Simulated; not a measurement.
## Equation of state of hafnium, fcc

Method: DFT, r2SCAN, plane waves (500 eV) with PAW, scalar-relativistic. (PAW data from PBE, frozen cores regenerated.)

The cell is scaled uniformly from the relaxed one, with fractional coordinates and shape fixed. Energies are extrapolated to zero smearing, pressures are those at the given smearing. Magnetic state: spin not included.

```tsv
V (Å³/atom)	E − E₀ (meV/atom)	P (GPa)
19.768	121.7	16.06
20.666	50.8	9.80
21.565	11.9	4.52
22.463	0.0	0.03
23.362	11.2	-3.79
24.260	42.1	-7.05
25.159	89.9	-9.85
```

Task: Fit a third-order Birch-Murnaghan equation.

Result: V₀ = 22.45 Å³/atom, B₀ = 103 GPa, B₀′ = 3.0.

Timing: 7 timed runs behind this (r2SCAN equation of state) took 6.6 to 9.5 s of wall time each (median 8.8 s), on one thread of Intel Xeon Platinum 8259CL (Skylake/Cascade Lake). Shared hosts; development build.
